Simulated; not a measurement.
Level of theory: DFT PBE, scalar-relativistic, plane waves, PAW. Settings: cutoff 420 eV, Γ-centred meshes spaced at most about 0.3 Å⁻¹, and about 0.25 Å⁻¹ or finer for metals (2π included), Gaussian smearing. No spin polarisation.

Each guess is relaxed in cell and atoms at zero pressure, on a coarse mesh first where it starts far from rest and then on a converged one. The steps can't lower the symmetry of the start, but it can rise. Energies are static (0 K, no zero-point motion).

Two unrelaxed guesses for SrGaI3:

A.

```yaml
crystal:
  lattice:
    - [5.44141, 0.00000, 0.00000]
    - [0.00000, 5.44141, 0.00000]
    - [0.00000, 0.00000, 5.44141]
  atoms:
    - { symbol: Sr, position: [0.50000, 0.50000, 0.50000] }
    - { symbol: Ga, position: [0.00000, 0.00000, 0.00000] }
    - { symbol: I, position: [0.50000, 0.00000, 0.00000] }
    - { symbol: I, position: [0.00000, 0.50000, 0.00000] }
    - { symbol: I, position: [0.00000, 0.00000, 0.50000] }
```

B.

```yaml
crystal:
  lattice:
    - [7.70468, 0.00000, 0.00000]
    - [-3.85234, 6.67244, 0.00000]
    - [0.00000, 0.00000, 6.47193]
  atoms:
    - { symbol: Sr, position: [0.33333, 0.66667, 0.75000] }
    - { symbol: Sr, position: [0.66667, 0.33333, 0.25000] }
    - { symbol: Ga, position: [0.00000, 0.00000, 0.00000] }
    - { symbol: Ga, position: [0.00000, 0.00000, 0.50000] }
    - { symbol: I, position: [0.83333, 0.66667, 0.75000] }
    - { symbol: I, position: [0.33333, 0.16667, 0.75000] }
    - { symbol: I, position: [0.83333, 0.16667, 0.75000] }
    - { symbol: I, position: [0.16667, 0.33333, 0.25000] }
    - { symbol: I, position: [0.66667, 0.83333, 0.25000] }
    - { symbol: I, position: [0.16667, 0.83333, 0.25000] }
```

Task: Where do they end, and which end is lower?

Result: B ends lower, by 223 meV/atom. A: Pm-3m at 32.2 Å³/atom → Pm-3m (cubic perovskite type) at 41.0 Å³/atom; B: P6_3/mmc at 33.3 Å³/atom → P6_3/mmc at 39.5 Å³/atom. Counting I atoms around Ga and Sr (those within 1.25 times the shortest such distance or 1.15 times the sum of covalent radii; the shortest distance is added where it is long for a bond), the end of A has Sr 12 from 4.2 Å, Ga 6 and the end of B has Sr 6, Ga 6 from 3.4 Å. End of A. Conventional cell: a = 5.894 Å. Sr is surrounded by 12 I at 4.17 Å; Ga is surrounded by 6 I at 2.95 Å; around I lie 2 Ga at 2.95 Å, 4 Sr at 4.17 Å and 8 I at 4.17 Å. End of B. Conventional cell: a = 9.462 Å, c = 5.093 Å. Sr has 6 I at 3.43 Å; Ga has 2 Ga at 2.55 Å and 6 I at 3.41 Å; I has 2 Ga at 3.41 Å, 2 Sr at 3.43 Å and 6 I at 3.99–4.06 Å.

Ends held by symmetry can be saddle points. Spin–orbit coupling, which can matter for I, is left out. A magnetic state wasn't ruled out in cells without spin, among them P6_3/mmc, Pm-3m.
